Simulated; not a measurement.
# SiO2: one candidate of a structure search, part 2 of 2

Aim: relax a trial structure of SiO2 and see where it ends, then test the end with a random kick.

DFT PBE, scalar-relativistic, plane waves, PAW.

### Step 5. Kicked and relaxed without symmetry

Atoms are moved at random (σ = 0.15 Å a coordinate) and the cell is strained at random (σ = 1.5 % a component).

input.yaml reads:

```yaml
crystal:
  lattice:
    - [-4.3563640907, 2.5821723346, -0.0385839949]
    - [-4.3560415611, -2.581624784, 0.0907734706]
    - [-2.9114553463, -0.209814481, 8.4529167514]
  atoms:
    - { symbol: Si, position: [0.3313647241, 0.9458606573, 0.4080484272] }
    - { symbol: Si, position: [0.9357248062, 0.3425095393, 0.8734821473] }
    - { symbol: Si, position: [0.7636293258, 0.2503609038, 0.2244655624] }
    - { symbol: Si, position: [0.2318786584, 0.7997592181, 0.7288735546] }
    - { symbol: O, position: [0.5181343619, 0.5639485866, 0.2524135797] }
    - { symbol: O, position: [0.1702605384, 0.0416335483, 0.8052597057] }
    - { symbol: O, position: [0.7664656532, 0.1995918838, 0.0687001774] }
    - { symbol: O, position: [0.2727643308, 0.7999354581, 0.564505678] }
    - { symbol: O, position: [0.5861337973, 0.0038974333, 0.3868880018] }
    - { symbol: O, position: [0.0091454099, 0.6361311385, 0.8738585383] }
    - { symbol: O, position: [0.0253412648, 0.180464825, 0.3239933785] }
    - { symbol: O, position: [0.6412651292, 0.488014808, 0.7479092493] }
basis:
  ecutwfc: 420
kpoints:
  mp_grid: { grid: [4, 4, 2] }
hamiltonian:
  xc: pbe
scf:
  occupations: { method: gaussian, width: 0.1 }
  lower_state_search: "off"
output:
  forces: true
  stress: true
  eigenvalues: true
relax:
  adjacent_minimum: "off"
  f_tol: 0.025
  max_steps: 60
  cell: { stress_tol: 0.25 }
```

The run is started by

```sh
dft run input.yaml --threads 4 --pin off --max-ram 8192MiB --backend cpu --events-out ev --progress --plain --runs-dir out
```

Log:

```text
Warning: RAYON_NUM_THREADS=4 ignored (pool sized by the plan → 4); use --threads N
Engine: dft, aarch64-unknown-linux-gnu
Pseudopotentials: kind: paw
Pseudopotential: Si, paw, valence charge 4, recommended cutoff 420 eV (normal), Si.paw
Pseudopotential: O, paw, valence charge 6, recommended cutoff 420 eV (normal), O.paw
Functional definition: PBE
  parameter kappa = 0.804
  parameter beta = 0.06672455060314922
  exchange = pbe_x(kappa = kappa, mu = beta*pi^2/3)
  correlation = pbe_c(beta = beta)
Crystal: 12 atoms, lattice volume = 189.634 Å³
Basis set: ecut = 420 eV, 3715 PW (Γ), exchange–correlation on 72×72×120 points (8 copies of the dense FFT grid, shifted against one another)
Bands: 44, of which v1, the nominal top of the filled ones, is band 32 counted from 1 (31 counted from 0)
Symmetry: 1 space group operations
Space group: P1 (ITA 1), of the structure as read, at distance tolerance 5.7e-5 Å
k-points: 20 of 32 (time reversal used)
Non-local potential: Si, projectors of the file, l = 0: 2, l = 1: 2, l = 2: 2
Non-local potential: O, projectors of the file, l = 0: 2, l = 1: 2, l = 2: 1
PAW form: soft (Blöchl's): semilocal exchange-correlation on the pseudo side does not see the compensation charge
PAW one-centre angular grid: Si, 110 points (default); XC on 64 Gauss nodes
PAW one-centre angular grid: O, 110 points (default); XC on 64 Gauss nodes
Initial density: superposition of atomic densities (neutral atoms: chi_scale 0, normalization atom), corrected by the library's trained network
Initial wavefunctions: pseudopotential atomic-orbital guess
Functional: x = pbe(κ = 0.804, μ = 0.2195149727645171), c = pbe(β = 0.06672455060314922)
SCF iter   1: F=—  HF=-7085.921450 eV  |F-HF|=—  |Δ(HF+E_count)|=         —  Δρ=3.31e-3  dr2=1.67e-2  ethr=1.77e-3  ⟨swp⟩=7.0  Hψ=4787  notcnv=0  defer=24
preconditioner: auto → Resta (q_TF=auto, 2.277 Å⁻¹)  ε∞=3.0  [insulator: Δε(μ)=2.823 eV  Ē_g=15.357 eV  σ=0.100 eV  W_gap=1.00  n_scr=34 (ndim 8)  ℏωp=21.6 eV  f_vac=0.241  D(μ)=0.00/eV (n_scr^D=0)  ε∞_Penn≈3.0]
SCF iter   2: F=—  HF=-7085.923361 eV  |F-HF|=—  |Δ(HF+E_count)|=   1.91e-3  Δρ=1.76e-3  dr2=3.78e-3  ethr=2.61e-5  ⟨swp⟩=2.4  Hψ=1538  notcnv=0  defer=28
SCF iter   3: F=—  HF=-7085.924236 eV  |F-HF|=—  |Δ(HF+E_count)|=   8.75e-4  Δρ=7.83e-4  dr2=1.15e-3  ethr=5.91e-6  ⟨swp⟩=2.5  Hψ=1332  notcnv=0  defer=28
SCF iter   4: F=—  HF=-7085.924620 eV  |F-HF|=—  |Δ(HF+E_count)|=   3.84e-4  Δρ=2.29e-4  dr2=9.75e-5  ethr=1.80e-6  ⟨swp⟩=2.2  Hψ=1213  notcnv=0  defer=28
SCF iter   5: F=—  HF=-7085.924557 eV  |F-HF|=—  |Δ(HF+E_count)|=   6.24e-5  Δρ=1.04e-4  dr2=2.02e-5  ethr=1.52e-7  ⟨swp⟩=2.0  Hψ=1361  notcnv=0  defer=28
SCF iter   6: F=—  HF=-7085.924564 eV  |F-HF|=—  |Δ(HF+E_count)|=   6.74e-6  Δρ=3.45e-5  dr2=2.61e-6  ethr=3.15e-8  ⟨swp⟩=2.0  Hψ=1215  notcnv=0  defer=28
SCF iter   7: F=—  HF=-7085.924565 eV  |F-HF|=—  |Δ(HF+E_count)|=   1.02e-6  Δρ=1.94e-5  dr2=6.45e-7  ethr=4.08e-9  ⟨swp⟩=2.0  Hψ=1294  notcnv=0  defer=28
SCF iter   8: F=-7085.924565 eV  HF=-7085.924565 eV  |F-HF|=2.30e-8  |Δ(HF+E_count)|=   2.16e-8  Δρ=5.91e-6  dr2=6.41e-8  ethr=1.56e-10  ⟨swp⟩=12.1  Hψ=4947  notcnv=0
SCF 1 converged in 8 iterations: F = -7085.924565 eV  dr2 = 6.41e-8
relax step   1: F+E_penalty+E_count = -7085.92456528 eV  Δ(F+E_penalty+E_count) = +0.000e0 eV  max|allowed force component| = 1.480e1 eV/Å  Δτ_max = 0.0000 Å  P = +12.976 GPa  Ω = 189.634 Å³  (8 SCF iters, dr2 threshold 1.00e-7 eV, accepted)
Crystal: 12 atoms, lattice volume = 186.603 Å³
Basis set: ecut = 420 eV, 3669 PW (Γ), exchange–correlation on 72×72×120 points (8 copies of the dense FFT grid, shifted against one another)
Initial density: handed on by an earlier stage of this run
Initial wavefunctions: those handed on with the density
iter 1 solved again at ethr=1.36e-3 eV; its pass at ethr=3.10e-3 eV (dr2=8.68e-1 eV) is discarded
SCF iter   1: F=—  HF=-7091.908562 eV  |F-HF|=—  |Δ(HF+E_count)|=         —  Δρ=2.55e-2  dr2=8.73e-1  ethr=1.36e-3  ⟨swp⟩=1.6  Hψ=5014  notcnv=0
preconditioner: auto → Resta (q_TF=auto, 2.283 Å⁻¹)  ε∞=2.9  [insulator: Δε(μ)=3.896 eV  Ē_g=15.693 eV  σ=0.100 eV  W_gap=1.00  n_scr=34 (ndim 8)  ℏωp=21.7 eV  f_vac=0.244  D(μ)=0.00/eV (n_scr^D=0)  ε∞_Penn≈2.9]
SCF iter   2: F=—  HF=-7091.668697 eV  |F-HF|=—  |Δ(HF+E_count)|=   2.40e-1  Δρ=1.15e-2  dr2=1.81e-1  ethr=1.36e-3  ⟨swp⟩=3.8  Hψ=1840  notcnv=0
SCF iter   3: F=—  HF=-7091.632760 eV  |F-HF|=—  |Δ(HF+E_count)|=   3.59e-2  Δρ=5.00e-3  dr2=3.31e-2  ethr=2.82e-4  ⟨swp⟩=2.3  Hψ=1605  notcnv=0  defer=85
SCF iter   4: F=—  HF=-7091.627297 eV  |F-HF|=—  |Δ(HF+E_count)|=   5.46e-3  Δρ=1.20e-3  dr2=2.76e-3  ethr=5.18e-5  ⟨swp⟩=2.1  Hψ=1334  notcnv=0  defer=85
SCF iter   5: F=—  HF=-7091.627976 eV  |F-HF|=—  |Δ(HF+E_count)|=   6.79e-4  Δρ=5.63e-4  dr2=4.97e-4  ethr=4.32e-6  ⟨swp⟩=2.0  Hψ=1181  notcnv=0  defer=85
SCF iter   6: F=—  HF=-7091.627842 eV  |F-HF|=—  |Δ(HF+E_count)|=   1.34e-4  Δρ=1.57e-4  dr2=4.47e-5  ethr=7.76e-7  ⟨swp⟩=2.0  Hψ=1282  notcnv=0  defer=85
SCF iter   7: F=—  HF=-7091.627865 eV  |F-HF|=—  |Δ(HF+E_count)|=   2.29e-5  Δρ=4.80e-5  dr2=4.49e-6  ethr=6.98e-8  ⟨swp⟩=2.0  Hψ=1188  notcnv=0  defer=85
SCF iter   8: F=—  HF=-7091.627867 eV  |F-HF|=—  |Δ(HF+E_count)|=   2.70e-6  Δρ=3.51e-5  dr2=1.83e-6  ethr=1.87e-9  ⟨swp⟩=13.7  Hψ=5168  notcnv=0
SCF iter   9: F=-7091.627867 eV  HF=-7091.627867 eV  |F-HF|=5.85e-8  |Δ(HF+E_count)|=   9.52e-8  Δρ=5.14e-6  dr2=5.22e-8  ethr=1.87e-9  ⟨swp⟩=6.0  Hψ=3524  notcnv=0
SCF 2 converged in 9 iterations: F = -7091.627867 eV  dr2 = 5.22e-8
relax step   2: F+E_penalty+E_count = -7091.62786721 eV  Δ(F+E_penalty+E_count) = -5.703e0 eV  max|allowed force component| = 8.096e0 eV/Å  Δτ_max = 0.1948 Å  P = +3.851 GPa  Ω = 186.603 Å³  energy of the carried Pulay correction = +9.329e-3 eV  (9 SCF iters, dr2 threshold 1.20e-6 eV, accepted)
Crystal: 12 atoms, lattice volume = 184.557 Å³
Basis set: ecut = 420 eV, 3615 PW (Γ), exchange–correlation on 72×72×120 points (8 copies of the dense FFT grid, shifted against one another)
iter 1 solved again at ethr=1.54e-3 eV; its pass at ethr=3.10e-3 eV (dr2=9.88e-1 eV) is discarded
SCF iter   1: F=—  HF=-7095.633462 eV  |F-HF|=—  |Δ(HF+E_count)|=         —  Δρ=2.77e-2  dr2=9.98e-1  ethr=1.54e-3  ⟨swp⟩=1.4  Hψ=5113  notcnv=0
preconditioner: auto → Resta (q_TF=auto, 2.287 Å⁻¹)  ε∞=2.8  [insulator: Δε(μ)=5.099 eV  Ē_g=16.316 eV  σ=0.100 eV  W_gap=1.00  n_scr=36 (ndim 8)  ℏωp=21.9 eV  f_vac=0.254  D(μ)=0.00/eV (n_scr^D=0)  ε∞_Penn≈2.8]
SCF iter   2: F=—  HF=-7095.373964 eV  |F-HF|=—  |Δ(HF+E_count)|=   2.59e-1  Δρ=1.27e-2  dr2=2.19e-1  ethr=1.54e-3  ⟨swp⟩=3.4  Hψ=1605  notcnv=0
SCF iter   3: F=—  HF=-7095.334531 eV  |F-HF|=—  |Δ(HF+E_count)|=   3.94e-2  Δρ=5.59e-3  dr2=4.00e-2  ethr=3.42e-4  ⟨swp⟩=2.6  Hψ=1730  notcnv=0  defer=12
SCF iter   4: F=—  HF=-7095.327775 eV  |F-HF|=—  |Δ(HF+E_count)|=   6.76e-3  Δρ=1.19e-3  dr2=2.86e-3  ethr=6.26e-5  ⟨swp⟩=2.0  Hψ=1464  notcnv=0  defer=12
SCF iter   5: F=—  HF=-7095.328351 eV  |F-HF|=—  |Δ(HF+E_count)|=   5.76e-4  Δρ=5.58e-4  dr2=4.88e-4  ethr=4.46e-6  ⟨swp⟩=2.0  Hψ=1223  notcnv=0  defer=12
SCF iter   6: F=—  HF=-7095.328234 eV  |F-HF|=—  |Δ(HF+E_count)|=   1.17e-4  Δρ=1.69e-4  dr2=5.11e-5  ethr=7.62e-7  ⟨swp⟩=2.0  Hψ=1353  notcnv=0  defer=12
SCF iter   7: F=—  HF=-7095.328252 eV  |F-HF|=—  |Δ(HF+E_count)|=   1.76e-5  Δρ=4.58e-5  dr2=4.10e-6  ethr=7.98e-8  ⟨swp⟩=2.1  Hψ=1238  notcnv=0  defer=12
SCF iter   8: F=—  HF=-7095.328254 eV  |F-HF|=—  |Δ(HF+E_count)|=   2.11e-6  Δρ=2.89e-5  dr2=1.21e-6  ethr=1.87e-9  ⟨swp⟩=12.9  Hψ=5213  notcnv=0
SCF iter   9: F=-7095.328254 eV  HF=-7095.328254 eV  |F-HF|=4.06e-8  |Δ(HF+E_count)|=   1.05e-7  Δρ=5.27e-6  dr2=4.77e-8  ethr=1.87e-9  ⟨swp⟩=5.1  Hψ=3398  notcnv=0
SCF 3 converged in 9 iterations: F = -7095.328254 eV  dr2 = 4.77e-8
relax step   3: F+E_penalty+E_count = -7095.32825397 eV  Δ(F+E_penalty+E_count) = -3.700e0 eV  max|allowed force component| = 3.535e0 eV/Å  Δτ_max = 0.2000 Å  P = +1.769 GPa  Ω = 184.557 Å³  energy of the carried Pulay correction = +1.571e-2 eV  (9 SCF iters, dr2 threshold 1.20e-6 eV, accepted)
[... from here on, the SCF cycles and remarks between the steps are left out ...]
relax step   4: F+E_penalty+E_count = -7096.29661057 eV  Δ(F+E_penalty+E_count) = -9.684e-1 eV  max|allowed force component| = 4.826e-1 eV/Å  Δτ_max = 0.2000 Å  P = +0.835 GPa  Ω = 187.477 Å³  energy of the carried Pulay correction = +6.624e-3 eV  (8 SCF iters, dr2 threshold 1.20e-6 eV, accepted)
relax step   5: F+E_penalty+E_count = -7096.40094157 eV  Δ(F+E_penalty+E_count) = -1.043e-1 eV  max|allowed force component| = 6.205e-2 eV/Å  Δτ_max = 0.2000 Å  P = +0.057 GPa  Ω = 186.288 Å³  energy of the carried Pulay correction = +1.031e-2 eV  (7 SCF iters, dr2 threshold 1.20e-6 eV, accepted)
relax step   6: F+E_penalty+E_count = -7096.40378424 eV  Δ(F+E_penalty+E_count) = -2.843e-3 eV  max|allowed force component| = 1.270e-2 eV/Å  Δτ_max = 0.0656 Å  P = +0.034 GPa  Ω = 187.111 Å³  energy of the carried Pulay correction = +7.756e-3 eV  (7 SCF iters, dr2 threshold 2.41e-7 eV, accepted)
relax step   7: F+E_penalty+E_count = -7096.40331518 eV  Δ(F+E_penalty+E_count) = +4.691e-4 eV  max|allowed force component| = 6.450e-2 eV/Å  Δτ_max = 0.0571 Å  P = -0.128 GPa  Ω = 187.668 Å³  energy of the carried Pulay correction = +6.034e-3 eV  (8 SCF iters, accepted)
relax step   8: F+E_penalty+E_count = -7096.40363421 eV  Δ(F+E_penalty+E_count) = -3.190e-4 eV  max|allowed force component| = 1.076e-1 eV/Å  Δτ_max = 0.0191 Å  P = +0.201 GPa  Ω = 187.541 Å³  energy of the carried Pulay correction = +6.427e-3 eV  (6 SCF iters, dr2 threshold 2.60e-7 eV, rejected (line search))
relax step   9: F+E_penalty+E_count = -7096.40353069 eV  Δ(F+E_penalty+E_count) = -2.155e-4 eV  max|allowed force component| = 2.630e-2 eV/Å  Δτ_max = 0.0096 Å  P = -0.049 GPa  Ω = 187.734 Å³  energy of the carried Pulay correction = +5.831e-3 eV  (7 SCF iters, accepted)
relax step  10: F+E_penalty+E_count = -7096.40344587 eV  Δ(F+E_penalty+E_count) = +8.482e-5 eV  max|allowed force component| = 1.102e-3 eV/Å  Δτ_max = 0.0123 Å  P = +0.000 GPa  Ω = 187.821 Å³  energy of the carried Pulay correction = +5.561e-3 eV  (7 SCF iters, dr2 threshold 4.32e-8 eV, accepted)
Initial wavefunctions: pseudopotential atomic-orbital guess (no wavefunctions were taken with the density)
iter 1 solved again at ethr=9.46e-8 eV; its pass at ethr=3.10e-3 eV (dr2=6.05e-5 eV) is discarded
SCF iter   1: F=—  HF=-7096.401881 eV  |F-HF|=—  |Δ(HF+E_count)|=         —  Δρ=2.10e-4  dr2=8.23e-6  ethr=9.46e-8  ⟨swp⟩=3.7  Hψ=7270  notcnv=0
preconditioner: auto → Resta (q_TF=auto, 2.280 Å⁻¹)  ε∞=2.7  [insulator: Δε(μ)=5.565 eV  Ē_g=16.418 eV  σ=0.100 eV  W_gap=1.00  n_scr=36 (ndim 8)  ℏωp=21.7 eV  f_vac=0.268  D(μ)=0.00/eV (n_scr^D=0)  ε∞_Penn≈2.7]
SCF iter   2: F=—  HF=-7096.402727 eV  |F-HF|=—  |Δ(HF+E_count)|=   8.45e-4  Δρ=1.07e-4  dr2=2.11e-6  ethr=1.29e-8  ⟨swp⟩=2.0  Hψ=1318  notcnv=0
SCF iter   3: F=—  HF=-7096.402912 eV  |F-HF|=—  |Δ(HF+E_count)|=   1.85e-4  Δρ=1.07e-5  dr2=1.37e-7  ethr=3.29e-9  ⟨swp⟩=2.0  Hψ=1520  notcnv=0
SCF iter   4: F=-7096.402912 eV  HF=-7096.402912 eV  |F-HF|=7.18e-9  |Δ(HF+E_count)|=   5.74e-8  Δρ=2.21e-6  dr2=2.97e-9  ethr=4.69e-12  ⟨swp⟩=7.5  Hψ=4847  notcnv=0
SCF 11 converged in 4 iterations: F = -7096.402912 eV  dr2 = 2.97e-9
relax step  11: F+E_penalty+E_count = -7096.40291168 eV  Δ(F+E_penalty+E_count) = +5.342e-4 eV  max|allowed force component| = 1.349e-3 eV/Å  Δτ_max = 0.0000 Å  P = -0.017 GPa  Ω = 187.821 Å³  stress off target by 1.75e-1 GPa  SCF on the basis re-selected at this cell (its energy is not comparable with the rows above)  (4 SCF iters)
basis re-selected at this cell: Δ(F+E_penalty+E_count) = +5.342e-4 eV, ΔP = -0.017 GPa vs the last step (what re-selecting the basis moved, of the pressure what is left beyond the Pulay correction that the steps carried, after the strain that the cell walked since its last selection, with what the two solves' SCF thresholds leave and, on support functions, any second-order correction that the steps lacked; it is no measure of the basis error at this ecutwfc). This SCF's stress stands 1.75e-1 GPa from its target on what of the cell is left free (relax.cell.stress_tol is 2.50e-1 GPa) and its largest allowed force component is 1.35e-3 eV/Å (relax.f_tol is 2.50e-2 eV/Å): within both
SCF converged after 4 iterations
Free energy (F): -7096.402912 eV
Harris-Foulkes:  -7096.402912 eV  (|F-HF|=7.18e-9)
Internal energy: -7096.402912 eV  (E = F + TS)
E sigma→0 (E₀):  -7096.402912 eV
Fermi energy:    3.419142 eV
--- Per-component energies (eV) ---
  E_band       = -395.954751
  E_kinetic    = 1605.371324
  E_local      = -4798.836432  (includes V_loc(G=0)·N_el)
  E_nonlocal   = 479.316053
  E_hartree    = 1785.123746
  E_xc         = -815.405109
  E_vxc        = -946.198775  (∫ρ·V_xc dr)
  E_paw        = -3324.511962  (= ΣΔE_a)
  E_vpaw       = -305.875306  (= ΣTr[D̂ρ^β])
  E_aug_tail   = 0.020766  (compensation charges beyond the density's cutoff)
  E_ewald      = -2027.481299
  E_smearing   = -0.000000  (= −TS)
  E_closure    = 0.000000  (closes the sum)
  Σ components = -7096.402912   (vs F -7096.402912, Δ=0.00e0)
--- Forces (eV/Å), atoms counted from 1 ---
  atom   1  Si     0.00063925     0.00097106     0.00055053
  atom   2  Si    -0.00004271     0.00041538    -0.00007706
  atom   3  Si    -0.00033336     0.00037960    -0.00083486
  atom   4  Si    -0.00042235    -0.00110384    -0.00037849
  atom   5  O     -0.00013463     0.00134958     0.00012612
  atom   6  O     -0.00002361    -0.00119787    -0.00073866
  atom   7  O     -0.00017514     0.00039571     0.00010230
  atom   8  O     -0.00006319    -0.00006758    -0.00034753
  atom   9  O      0.00026375    -0.00033490     0.00047235
  atom  10  O     -0.00011301    -0.00093361     0.00091602
  atom  11  O      0.00076488     0.00074528     0.00002153
  atom  12  O     -0.00036044    -0.00061664     0.00018744
  max |Σ_I F_I| component: 2.17e-6 eV/Å
--- Stress (GPa, compression-positive) ---
        0.010667       0.005986       0.041435
        0.005986      -0.015538       0.139903
        0.041445       0.139903      -0.044943
  P = ⅓ Tr σ = -0.0166 GPa (-0.166 kbar)
--- Band table (eV; the first three rows and the last of 20) ---
  k-point 0: bands = ["-18.6046", "-18.1877", "-17.2306", "-16.6252", "-16.6163", "-16.6085", "-16.5684", "-16.5469", "-8.7792", "-7.7353", "-5.5807", "-5.0113", "-4.9614", "-4.9315", "-4.6158", "-4.5946", "-2.2766", "-1.9514", "-1.8223", "-1.5514", "-1.5145", "-1.1424", "-1.1153", "-1.0973", "-1.0861", "-1.0483", "-0.2799", "-0.2515", "0.0197", "0.2651", "0.4966", "0.6014", "6.2025", "8.3701", "9.2733", "9.5165", "9.6789", "10.4018", "10.5574", "10.6912", "10.7773", "11.3055", "11.7069", "11.9176"]
  k-point 1: bands = ["-18.4366", "-18.4358", "-16.8764", "-16.8753", "-16.6201", "-16.6170", "-16.5697", "-16.5644", "-8.3205", "-8.3178", "-5.2157", "-5.2109", "-4.8899", "-4.8871", "-4.6913", "-4.6874", "-1.9433", "-1.9355", "-1.7130", "-1.7099", "-1.5468", "-1.5387", "-1.1169", "-1.1121", "-1.0846", "-1.0789", "-0.1279", "-0.1149", "0.2085", "0.2166", "0.4049", "0.4088", "7.0438", "7.0471", "9.6175", "9.6246", "10.0238", "10.0384", "10.7147", "10.7396", "11.1539", "11.1684", "11.7569", "11.7657"]
  k-point 2: bands = ["-18.4427", "-18.0405", "-17.3963", "-16.8473", "-16.6315", "-16.6243", "-16.6059", "-16.5730", "-8.3422", "-7.3619", "-6.0213", "-5.2161", "-4.8588", "-4.7811", "-4.5525", "-4.4356", "-2.3168", "-1.9667", "-1.7911", "-1.6716", "-1.6019", "-1.5533", "-1.1968", "-1.1380", "-1.0062", "-0.7394", "-0.5690", "-0.3527", "-0.0028", "0.1457", "0.3144", "0.4763", "7.0013", "8.8794", "9.5418", "9.7057", "9.9369", "10.1330", "10.4224", "10.5606", "10.9489", "11.4320", "11.6669", "11.9545"]
  k-point 19: bands = ["-18.0532", "-18.0529", "-17.3818", "-17.3807", "-16.6284", "-16.6242", "-16.6001", "-16.5962", "-7.5013", "-7.4962", "-5.9889", "-5.9853", "-4.5436", "-4.5350", "-4.4352", "-4.4268", "-2.2876", "-2.2858", "-1.9932", "-1.9905", "-1.6068", "-1.5972", "-1.1040", "-1.1002", "-0.8690", "-0.8667", "-0.2832", "-0.2817", "-0.1592", "-0.1512", "0.3306", "0.3431", "8.6782", "8.6829", "9.7947", "9.7989", "9.9172", "9.9416", "10.3934", "10.4076", "10.8600", "10.8665", "11.7187", "11.7295"]
--- Relaxed structure (10 steps of the walk, 9 accepted, 1 SCFs on fresh bases) ---
  F+E_penalty+E_count = -7096.40291168 eV   max|allowed force component| = 1.349e-3 eV/Å   (the final SCF, on the basis selected at the relaxed cell)
  cell:  # Å, volume = 187.8212 Å³
    - [-4.371435342388278, 2.5726635584574438, -0.0061546629322782945]
    - [-4.369416019249643, -2.5693869731908943, 0.005798646595957427]
    - [-2.870473944978981, -0.018174089234920282, 8.35758743248105]
  atoms:
    - { symbol: Si, position: [0.34973468501589633, 0.9008918273096517, 0.3757841282446256] }
    - { symbol: Si, position: [0.9005676155832667, 0.3486612455802851, 0.8759923862193731] }
    - { symbol: Si, position: [0.7294214148293505, 0.2718145548156685, 0.2505990489700982] }
    - { symbol: Si, position: [0.2712679926859265, 0.7291466994543137, 0.7506666655863907] }
    - { symbol: O, position: [0.4949963567394206, 0.6212866547126001, 0.2769651973631031] }
    - { symbol: O, position: [0.17612379067685308, 0.049613589715053086, 0.8043078610784844] }
    - { symbol: O, position: [0.7780587893155921, 0.25317379439778476, 0.06363925308368053] }
    - { symbol: O, position: [0.2510804399121169, 0.7810183715912622, 0.5635017878587967] }
    - { symbol: O, position: [0.5932480875793407, 0.03324296999494429, 0.35938812314830965] }
    - { symbol: O, position: [0.034542162015535005, 0.5910969167706321, 0.8590526349166631] }
    - { symbol: O, position: [0.0515567332060497, 0.17738103367691144, 0.30247963374525727] }
    - { symbol: O, position: [0.621509932440653, 0.4947803420808936, 0.7760212799852171] }
```

Run time: 46 s. Hardware: 4 threads of Arm Neoverse V1, shared host; peak memory 0.56 GiB.

The steps of the relaxation:

| step | E - E(step 1) (eV/cell) | largest force component (eV/Å) | pressure (GPa) | volume (Å³) |
| --- | --- | --- | --- | --- |
| 1 | 0.0000 | 14.8015 | 12.98 | 189.63 |
| 2 | -5.7033 | 8.0961 | 3.85 | 186.60 |
| 3 | -9.4037 | 3.5354 | 1.77 | 184.56 |
| 4 | -10.3720 | 0.4826 | 0.84 | 187.48 |
| 5 | -10.4764 | 0.0620 | 0.06 | 186.29 |
| 6 | -10.4792 | 0.0127 | 0.03 | 187.11 |
| 7 | -10.4787 | 0.0645 | -0.13 | 187.67 |
| 8 | -10.4791 | 0.1076 | 0.20 | 187.54 |
| 9 | -10.4790 | 0.0263 | -0.05 | 187.73 |
| 10 | -10.4789 | 0.0011 | 0.00 | 187.82 |
| 11 | -10.4783 | 0.0013 | -0.02 | 187.82 |

Step 1 is the start. Step 11 repeats the geometry before it on a plane-wave basis chosen anew for that cell, so its energy need not be comparable with the rows above. Step 8 was tried and not accepted.

|  | before | after | change |
| --- | --- | --- | --- |
| a (Å) | 5.064 | 5.072 | +0.2 % |
| b (Å) | 5.064 | 5.069 | +0.1 % |
| c (Å) | 8.943 | 8.837 | -1.2 % |
| α (°) | 72.01 | 73.61 | +2.2 % |
| β (°) | 74.88 | 73.87 | -1.3 % |
| γ (°) | 61.32 | 60.93 | -0.6 % |
| volume (Å³/atom) | 15.80 | 15.65 | -1.0 % |
| shortest distance (Å) | 1.395 | 1.624 | +16.4 % |
| space group (0.01 Å) | P1 | P1 | same |

Against the unmoved cell on the same mesh the energy changed by 0.0 meV/atom and the volume by -0.1 %. At a tolerance of 0.1 Å, which suits this loose relaxation, its space group is Cc.

### Step 6. Results

This closing draws on all 2 parts.

| quantity | value |
| --- | --- |
| symmetry at the end (tolerance 0.02 Å) | space group Cc (No. 9) |
| conventional cell | a = 8.741 Å, b = 5.149 Å, c = 8.838 Å, α = 90.00°, β = 108.96°, γ = 90.00° |
| volume | 15.68 Å³/atom |
| energy over the elements (uncorrected; H, N, O, F and Cl as molecules) | -2.78 eV/atom |
| gap on the mesh | 5.55 eV |

In words: The space group Cc (No. 9) is kept, at nearly the size of the first guess. A negative formation energy is needed for stability but isn't enough; other structures and compounds were not set against it here. The kicked cell came back to the same energy, so the end is stable against the distortions that fit this cell and this draw; modes that don't fit the cell aren't tested.
